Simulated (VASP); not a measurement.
# Rh (an interface model) in VASP: a series of runs

The runs below take Rh (an interface model) through relaxation of cell and atoms, with LDA.

Everything below comes from runs of VASP 6.6.1. Logs are shortened: lines on timing, memory, paths and dates and some standing lists are left out, and cuts for length are marked.

### 1 The crystal as given

The cell holds a interface, 11 atoms: a = 2.656 Å, b = 2.656 Å, c = 23.857 Å, α = 90.00°, β = 90.00°, γ = 120.00°.

The cell was built by a generator and needn't be a form met in nature.

### 2 Relaxation of cell and atoms, LDA

Contents of INCAR:

```
SYSTEM = Rh
PREC = Accurate
ENCUT = 520
EDIFF = 1E-6
ISMEAR = 1
SIGMA = 0.1
LREAL = .False.
LASPH = .True.
NELM = 120
ALGO = Fast
ISIF = 3
LWAVE = .False.
LCHARG = .False.
IBRION = 2
NSW = 90
EDIFFG = -0.01
LATTICE_CONSTRAINTS = .FALSE. .FALSE. .TRUE.
KPAR = 4
```

Contents of KPOINTS:

```
regular mesh
0
Gamma
  20 20 4
  0 0 0
```

Contents of POSCAR:

```
Rh
1.0
    2.6563031600      0.0000000000      0.0000000000
   -1.3281515800      2.3004260400      0.0000000000
    0.0000000000      0.0000000000     23.8574830500
Rh
11
Direct
    0.0000000000      0.0000000000      0.0000000000
    0.3333330000      0.6666670000      0.0909091100
    0.6666670000      0.3333330000      0.1818182100
    0.0000000000      0.0000000000      0.2727273200
    0.3333330000      0.6666670000      0.3636364200
    0.6666670000      0.3333330000      0.4545455300
    0.0000000000      0.0000000000      0.5454546400
    0.3333330000      0.6666670000      0.6363637400
    0.6666670000      0.3333330000      0.7272728500
    0.0000000000      0.0000000000      0.8181819500
    0.3333330000      0.6666670000      0.9090910600
```

Potentials or basis: VASP PAW LDA potentials, release 64 (Rh_pv).

Launch:

```
> cat potpaw_LDA.64/Rh_pv/POTCAR > POTCAR
> mpirun -np 4 vasp_std > vasp.out
```

OUTCAR:

```text
SYSTEM = Rh
   PREC = Accurate
   ENCUT = 520
   EDIFF = 1E-6
   ISMEAR = 1
   LREAL = .False.
   LASPH = .True.
   NELM = 120
   ISIF = 3
   IBRION = 2
   NSW = 90
   EDIFFG = -0.01

 ion  position               nearest neighbor table
   1  0.000  0.000  0.000-  11 2.66  11 2.66  11 2.66   2 2.66   2 2.66   2 2.66
   2  0.333  0.667  0.091-   3 2.66   3 2.66   1 2.66   1 2.66   1 2.66   3 2.66
   3  0.667  0.333  0.182-   2 2.66   2 2.66   4 2.66   4 2.66   4 2.66   2 2.66
   4  0.000  0.000  0.273-   5 2.66   3 2.66   5 2.66   5 2.66   3 2.66   3 2.66
   5  0.333  0.667  0.364-   4 2.66   6 2.66   6 2.66   4 2.66   4 2.66   6 2.66
   6  0.667  0.333  0.455-   7 2.66   5 2.66   5 2.66   7 2.66   7 2.66   5 2.66
   7  0.000  0.000  0.545-   8 2.66   6 2.66   8 2.66   8 2.66   6 2.66   6 2.66
   8  0.333  0.667  0.636-   7 2.66   9 2.66   9 2.66   7 2.66   7 2.66   9 2.66
   9  0.667  0.333  0.727-  10 2.66   8 2.66   8 2.66  10 2.66  10 2.66   8 2.66
  10  0.000  0.000  0.818-   9 2.66  11 2.66   9 2.66   9 2.66  11 2.66  11 2.66
  11  0.333  0.667  0.909-   1 2.66   1 2.66   1 2.66  10 2.66  10 2.66  10 2.66

  LATTYP: Found a hexagonal cell.
 ALAT       =     2.6563031600
 C/A-ratio  =     8.9814609301

  Lattice vectors:

 A1 = (   2.6563031600,   0.0000000000,   0.0000000000)
 A2 = (  -1.3281515800,   2.3004260400,   0.0000000000)
 A3 = (   0.0000000000,   0.0000000000,  23.8574830500)

Analysis of symmetry for initial positions (statically):
=====================================================================
 Subroutine PRICEL returns:
 Original cell was already a primitive cell.

 Routine SETGRP: Setting up the symmetry group for a
 hexagonal supercell.

 Subroutine GETGRP returns: Found 12 space group operations
 (whereof  6 operations were pure point group operations)
 out of a pool of 24 trial point group operations.

The static configuration has the point symmetry C_3v.
 The point group associated with its full space group is D_3d.

Analysis of symmetry for dynamics (positions and initial velocities):
=====================================================================
 Subroutine PRICEL returns:
 Original cell was already a primitive cell.

 Routine SETGRP: Setting up the symmetry group for a
 hexagonal supercell.

 Subroutine GETGRP returns: Found 12 space group operations
 (whereof  6 operations were pure point group operations)
 out of a pool of 24 trial point group operations.

The dynamic configuration has the point symmetry C_3v.
 The point group associated with its full space group is D_3d.

 Subroutine INISYM returns: Found 12 space group operations
 (whereof  6 operations are pure point group operations),
 and found     1 'primitive' translations

----------------------------------------------------------------------------------------

                                     Primitive cell

  volume of cell :     145.7842

  direct lattice vectors                    reciprocal lattice vectors
     2.656303160  0.000000000  0.000000000     0.376463054  0.217351043  0.000000000
    -1.328151580  2.300426040  0.000000000     0.000000000  0.434702087  0.000000000
     0.000000000  0.000000000 23.857483050     0.000000000  0.000000000  0.041915570

  length of vectors
     2.656303160  2.656303180 23.857483050     0.434702090  0.434702087  0.041915570

  position of ions in fractional coordinates (direct lattice)
     0.000000000  0.000000000  0.000000000
     0.333333000  0.666667000  0.090909110
     0.666667000  0.333333000  0.181818210
     0.000000000  0.000000000  0.272727320
     0.333333000  0.666667000  0.363636420
     0.666667000  0.333333000  0.454545530
     0.000000000  0.000000000  0.545454640
     0.333333000  0.666667000  0.636363740
     0.666667000  0.333333000  0.727272850
     0.000000000  0.000000000  0.818181950
     0.333333000  0.666667000  0.909091060

  ion indices of the primitive-cell ions
   primitive index   ion index
                 1           1
                 2           2
                 3           3
                 4           4
                 5           5
                 6           6
                 7           7
                 8           8
                 9           9
                10          10
                11          11

[... 28 lines left out ...]
  0.000000  0.000000  0.000000      1.000000
  0.050000 -0.000000  0.000000      6.000000
  0.100000 -0.000000  0.000000      6.000000
  0.150000 -0.000000  0.000000      6.000000
  0.200000 -0.000000  0.000000      6.000000
  0.250000 -0.000000  0.000000      6.000000
[... 16 lines left out ...]
  0.200000  0.100000  0.000000     12.000000
  0.250000  0.100000  0.000000     12.000000
 [... further k-points ...]
   k-points           NKPTS =    165   k-points in BZ     NKDIM =    165   number of bands    NBANDS=     99
   number of dos      NEDOS =    301   number of ions     NIONS =     11
   total plane-waves  NPLWV =  72000
   dimension x,y,z NGX =    20 NGY =   20 NGZ =  180
   dimension x,y,z NGXF=    40 NGYF=   40 NGZF=  360
   ions per type =              11
   NGX,Y,Z   is equivalent  to a cutoff of  12.52, 12.52, 12.54 a.u.
   NGXF,Y,Z  is equivalent  to a cutoff of  25.03, 25.03, 25.09 a.u.
 SYSTEM =  Rh
   PREC   = accura    normal or accurate (medium, high low for compatibility)
   ISTART =      0    job   : 0-new  1-cont  2-samecut
   ICHARG =      2    charge: 1-file 2-atom 10-const
   ISPIN  =      1    spin polarized calculation?
   LNONCOLLINEAR =      F non collinear calculations
   LSORBIT =      F    spin-orbit coupling
   LASPH  =      T    aspherical Exc in radial PAW
   ENCUT  =  520.0 eV  38.22 Ry    6.18 a.u.   4.94  4.94 44.36*2*pi/ulx,y,z
   NELM   =    120;   NELMIN=  2; NELMDL= -5     # of ELM steps
   EDIFF  = 0.1E-05   stopping-criterion for ELM
   LREAL  =      F    real-space projection
   EDIFFG = -.1E-01   stopping-criterion for IOM
   NSW    =     90    number of steps for IOM
   IBRION =      2    ionic relax: 0-MD 1-quasi-New 2-CG
   NFREE  =      1    steps in history (QN), initial steepest desc. (CG)
   ISIF   =      3    stress and relaxation
   ISYM   =      2    0-nonsym 1-usesym 2-fastsym
   POTIM  = 0.5000    time-step for ionic-motion
   TEBEG  =    0.0;   TEEND  =   0.0 temperature during run
   PSTRESS=    0.0 pullay stress
   NELECT =     165.0000    total number of electrons
   NUPDOWN=      -1.0000    fix difference up-down
   EMIN   =  10.00;   EMAX   =-10.00  energy-range for DOS
   EFERMI =   0.00;   METHOD = LEGACY
   ISMEAR =     1;   SIGMA  =   0.10  broadening in eV -4-tet -1-fermi 0-gaus
   EFERMI_NEDOS =   21; number of points for ismear=-14 and -15
   IALGO  =     68    algorithm
   IMIX   =      4    mixing-type and parameters
     AMIX     =   0.40;   BMIX     =  1.00
     AMIX_MAG =   1.60;   BMIX_MAG =  1.00
  volume/ion in A,a.u.               =      13.25        89.44
  Fermi-wavevector in a.u.,A,eV,Ry     =   1.706080  3.224023 39.602583  2.910708
  Thomas-Fermi vector in A             =   2.785182
   LORBIT       =      0    0 simple, 1 ext, 2 COOP (PROOUT), +10 PAW based schemes
   GGA     = CA    functional components
   LHFCALC =     F    Hartree Fock is set to
   AEXX    =    0.0000 exact exchange contribution
   IVDW    =     0    specifies the selected vdW correction
   LEPSILON=     F    determine dielectric tensor
   LRPA    =     F    only Hartree local field effects (RPA)
 conjugate gradient relaxation of ions
 non-spin polarized calculation
 RMM-DIIS sequential band-by-band and
 Methfessel and Paxton  Order N= 1 SIGMA  =   0.10
  energy-cutoff  :      520.00
  volume of cell :      145.78
 maximum number of plane-waves:      3995
   NGX =  9   NGY =  9   NGZ = 89

--------------------------------------- Ionic step        1  -------------------------------------------

 number of electron     165.0000009 magnetization

 Free energy of the ion-electron system (eV)
  ---------------------------------------------------
  ext. energy  EPLUGINS =         0.00000000
  ---------------------------------------------------
  free energy    TOTEN  =       -95.43936201 eV

  energy without entropy =      -95.44018478  energy(sigma->0) =      -95.43963627

------------------------ aborting loop because EDIFF is reached ----------------------------------------

  FORCE on cell =-STRESS in cart. coord.  units (eV):
  Direction    XX          YY          ZZ          XY          YZ          ZX
  --------------------------------------------------------------------------------------
  -------------------------------------------------------------------------------------
  Total        0.3249087      0.3249087      0.2312414      0.0000000     -0.0000000      0.0000000
  in kB        3.5707655      3.5707656      2.5413563      0.0000000     -0.0000000      0.0000000
  external PRESSURE =       3.2276291 kB  Pullay stress =       0.0000000 kB
[... 116 lines left out ...]
  FREE ENERGIE OF THE ION-ELECTRON SYSTEM (eV)
  ---------------------------------------------------
  free  energy   TOTEN  =       -95.4402780580 eV

  energy  without entropy=      -95.4411132595  energy(sigma->0) =      -95.44055646

[... ionic steps 4 to 7 ...]

--------------------------------------- Ionic step        8  -------------------------------------------

 number of electron     165.0000006 magnetization

------------------------ aborting loop because EDIFF is reached ----------------------------------------
[... 85 lines left out ...]
--------------------------------------- Ionic step       10  -------------------------------------------

 number of electron     165.0000006 magnetization

 Free energy of the ion-electron system (eV)
  ---------------------------------------------------
  ext. energy  EPLUGINS =         0.00000000
  ---------------------------------------------------
  free energy    TOTEN  =       -95.44051668 eV

  energy without entropy =      -95.44133238  energy(sigma->0) =      -95.44078858

 E-fermi :  12.4084     XC(G=0): -14.5838

 val. band max:       12.4081749063   @ k =   0.4500   0.1000   0.2500
 cond. band min:      12.4098812776   @ k =   0.3500   0.0500   0.5000
 fundamental gap:      0.0017063713
 Fermi energy:        12.4083763759

 k-point     1 :       0.0000    0.0000    0.0000
  band No.  band energies     occupation
      1     -34.6701      2.00000
      2     -34.6537      2.00000
      3     -34.5466      2.00000
      4     -34.5253      2.00000
      5     -34.3249      2.00000
      6     -34.3205      2.00000
[... 2317 lines left out ...]
     93      13.0772     -0.00000
     94      14.0848     -0.00000

 [... further k-points ...]

 [bands above 94 left out]

------------------------ aborting loop because EDIFF is reached ----------------------------------------

  FORCE on cell =-STRESS in cart. coord.  units (eV):
  Direction    XX          YY          ZZ          XY          YZ          ZX
  --------------------------------------------------------------------------------------
  -------------------------------------------------------------------------------------
  Total        0.2325431      0.2325431     -0.0057722      0.0000000      0.0000000     -0.0000000
  in kB        2.5545345      2.5545346     -0.0634093      0.0000000      0.0000000     -0.0000000
  external PRESSURE =       1.6818866 kB  Pullay stress =       0.0000000 kB
[... 26 lines left out ...]
  FREE ENERGIE OF THE ION-ELECTRON SYSTEM (eV)
  ---------------------------------------------------
  free  energy   TOTEN  =       -95.4405166763 eV

  energy  without entropy=      -95.4413323755  energy(sigma->0) =      -95.44078858

 reached required accuracy - stopping structural energy minimisation
```

It took 75 min on 4 MPI ranks of Intel Xeon Platinum 8559C (Emerald Rapids), shared host; peak memory 1.3 GiB.

Results:

| Item | Value |
| --- | --- |
| Free energy | -95.4405 eV |
| Relaxed volume | 13.26 Å³/atom |
| Relaxed cell | a = 2.656 Å, b = 2.656 Å, c = 23.868 Å, α = 90.00°, β = 90.00°, γ = 120.00° |
| Space group after relaxing (to 0.05 Å) | P-3m1 (No. 164) |
| Energy gained by relaxing | 0.1 meV/atom |
| Ionic steps | 10 |
| Pressure after relaxing | 0.2 GPa |
| Largest force after relaxing | 0.006 eV/Å |
| Band gap on the k mesh | none (metal or under the smearing width) |

Forces on the atoms (eV/Å):
```
Rh   0.000  0.000  0.000
Rh   0.000  0.000 -0.002
Rh   0.000  0.000  0.006
Rh   0.000  0.000  0.004
Rh   0.000  0.000  0.001
Rh   0.000  0.000  0.000
Rh   0.000  0.000 -0.001
Rh   0.000  0.000 -0.004
Rh   0.000  0.000 -0.006
Rh   0.000  0.000  0.002
Rh   0.000  0.000  0.000
```

Step by step:
```tsv
step	energy change (eV)	largest force (eV/Å)	pressure (GPa)	volume (Å³)
1	0.0000	0.1425	0.32	145.78
2	-0.0009	0.0318	0.02	145.93
3	-0.0009	0.0315	0.07	145.92
4	-0.0009	0.0311	0.02	145.92
5	-0.0011	0.0166	0.31	145.79
6	-0.0012	0.0169	0.28	145.82
7	-0.0012	0.0223	0.22	145.85
8	-0.0011	0.0116	0.18	145.86
9	-0.0011	0.0117	0.16	145.86
10	-0.0012	0.0057	0.17	145.85
```

Final structure:
```
CELL_PARAMETERS angstrom
2.65630 0.00000 0.00000
-1.32815 2.30043 0.00000
0.00000 0.00000 23.86802
ATOMIC_POSITIONS crystal
Rh 0.00000 0.00000 0.00033
Rh 0.33333 0.66667 0.09106
Rh 0.66667 0.33333 0.18174
Rh 0.00000 0.00000 0.27270
Rh 0.33333 0.66667 0.36361
Rh 0.66667 0.33333 0.45455
Rh 0.00000 0.00000 0.54548
Rh 0.33333 0.66667 0.63639
Rh 0.66667 0.33333 0.72735
Rh 0.00000 0.00000 0.81803
Rh 0.33333 0.66667 0.90876
```

### 3 Relaxation of cell and atoms, LDA

Contents of INCAR:

```
SYSTEM = Rh
  PREC = Accurate
  ENCUT = 520
  EDIFF = 1E-7
  ISMEAR = 1
  SIGMA = 0.1
  LREAL = .False.
  LASPH = .True.
  NELM = 120
  ALGO = Fast
  ISIF = 3
  LWAVE = .False.
  LCHARG = .False.
  GGA = CA
  IBRION = 2
  NSW = 90
  EDIFFG = -0.01
  LATTICE_CONSTRAINTS = .FALSE. .FALSE. .TRUE.
  KPAR = 4
```

Contents of KPOINTS:

```
Automatic mesh
0
Gamma
  20 20 4
  0 0 0
```

POSCAR is that of step 2.

Potentials or basis: VASP PAW LDA potentials, release 64 (Rh_pv).

Launch:

```
> cat potpaw_LDA.64/Rh_pv/POTCAR > POTCAR
> mpirun -np 4 vasp_std > vasp.out
```

Run time: 43 min. Hardware: 4 MPI ranks of Intel Xeon 6975P-C (Granite Rapids), shared host; peak memory 1.3 GiB.

The run converged. Its results:

```
Free energy                            : -95.4405 eV
Relaxed volume                         : 13.26 Å³/atom
Relaxed cell                           : a = 2.656 Å, b = 2.656 Å, c = 23.868 Å, α = 90.00°, β = 90.00°, γ = 120.00°
Space group after relaxing (to 0.05 Å) : P-3m1 (No. 164)
Energy gained by relaxing              : 0.1 meV/atom
Ionic steps                            : 8
Pressure after relaxing                : 0.2 GPa
Largest force after relaxing           : 0.008 eV/Å
Band gap on the k mesh                 : none (metal or under the smearing width)
```

Forces in eV/Å, atoms in the order of the input:
```
Rh   0.000  0.000  0.001
Rh   0.000  0.000  0.005
Rh   0.000  0.000  0.008
Rh   0.000  0.000  0.000
Rh   0.000  0.000 -0.002
Rh   0.000  0.000  0.000
Rh   0.000  0.000  0.002
Rh   0.000  0.000  0.000
Rh   0.000  0.000 -0.008
Rh   0.000  0.000 -0.005
Rh   0.000  0.000 -0.001
```

Stress tensor (GPa, compression positive):
```
0.27 0.00 0.00
0.00 0.27 0.00
0.00 0.00 0.02
```

Step by step:
```tsv
step	energy change (eV)	largest force (eV/Å)	pressure (GPa)	volume (Å³)
1	0.0000	0.1425	0.33	145.78
2	-0.0009	0.0319	0.00	145.93
3	-0.0009	0.0304	0.04	145.92
4	-0.0009	0.0310	0.03	145.92
5	-0.0011	0.0165	0.33	145.78
6	-0.0011	0.0166	0.26	145.82
7	-0.0012	0.0199	0.21	145.84
8	-0.0011	0.0079	0.19	145.85
```

Final structure:
```
Rh
1.0
     2.65630    0.00000    0.00000
    -1.32815    2.30043    0.00000
     0.00000    0.00000   23.86838
Rh
11
Direct
  0.00000 0.00000 0.00032
  0.33333 0.66667 0.09103
  0.66667 0.33333 0.18173
  0.00000 0.00000 0.27271
  0.33333 0.66667 0.36362
  0.66667 0.33333 0.45455
  0.00000 0.00000 0.54547
  0.33333 0.66667 0.63638
  0.66667 0.33333 0.72736
  0.00000 0.00000 0.81806
  0.33333 0.66667 0.90877
```

Levels at points of the mesh, in eV from the Fermi level:
| k point | band 79 | band 80 | band 81 | band 82 | band 83 | band 84 |
| --- | --- | --- | --- | --- | --- | --- |
| (0.00, 0.00, 0.00) | -1.12 | -1.11 | -1.11 | -1.06 | -1.06 | -1.06 |
| (0.50, 0.00, 0.00) | 0.66 | 0.66 | 0.72 | 0.74 | 0.79 | 0.81 |
| (0.00, 0.00, 0.50) | -1.11 | -1.11 | -1.06 | -1.06 | -0.93 | -0.93 |
| (0.50, 0.00, 0.50) | 0.64 | 0.69 | 0.69 | 0.77 | 0.77 | 0.84 |
